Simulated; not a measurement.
All cells: G0W0@PBE, full frequency by contour deformation, all-electron datasets in plane waves (scalar-relativistic, Gaussian nuclei); response cutoff 200 eV, empty bands to 200 eV, primitive cells on a 4×4×4 mesh, no spin-orbit coupling. Band edges are those of the mesh. The mesh is coarse, the sums aren't at the basis limit and many cells are compressed or hypothetical, so the values aren't those of the ambient crystals.

(1) Order these cells by the G0W0 correction to the gap between the Kohn-Sham band edges, largest first.
A.
```yaml
crystal:
  lattice:
    - [0.00000, 2.10370, 2.10370]
    - [2.10370, 0.00000, 2.10370]
    - [2.10370, 2.10370, 0.00000]
  atoms:
    - { symbol: Si, position: [0.00000, 0.00000, 0.00000] }
    - { symbol: C, position: [0.25000, 0.25000, 0.25000] }
```
B.
```
Ca O
1.0
     0.00000    2.32083    2.32083
     2.32083    0.00000    2.32083
     2.32083    2.32083    0.00000
Ca O
1 1
Direct
  0.00000 0.00000 0.00000
  0.50000 0.50000 0.50000
```
C.
```yaml
crystal:
  lattice:
    - [0.00000, 2.37000, 2.37000]
    - [2.37000, 0.00000, 2.37000]
    - [2.37000, 2.37000, 0.00000]
  atoms:
    - { symbol: B, position: [0.00000, 0.00000, 0.00000] }
    - { symbol: As, position: [0.25000, 0.25000, 0.25000] }
```
D.
```cif
data_structure
_symmetry_space_group_name_H-M 'P 1'
_symmetry_Int_Tables_number 1
_cell_length_a 3.7194
_cell_length_b 3.7194
_cell_length_c 3.7194
_cell_angle_alpha 60.000
_cell_angle_beta 60.000
_cell_angle_gamma 60.000
_cell_volume 36.38
loop_
_atom_site_label
_atom_site_type_symbol
_atom_site_fract_x
_atom_site_fract_y
_atom_site_fract_z
_atom_site_occupancy
K1 K 0.00000 0.00000 0.00000 1
F1 F 0.50000 0.50000 0.50000 1
```
E.
```xyz
2
Lattice="0.0000 2.7200 2.7200 2.7200 0.0000 2.7200 2.7200 2.7200 0.0000" Properties=species:S:1:pos:R:3 pbc="T T T"
Li    0.0000    0.0000    0.0000
Br    2.7200    2.7200    2.7200
```

## Answers

(1) D (3.61 eV), E (2.25 eV), B (2.19 eV), A (0.91 eV), C (0.58 eV).

Model cells at fixed atoms, which needn't be the relaxed known crystals. The mesh overscreens BAs strongly, which shrinks the G0W0 correction.
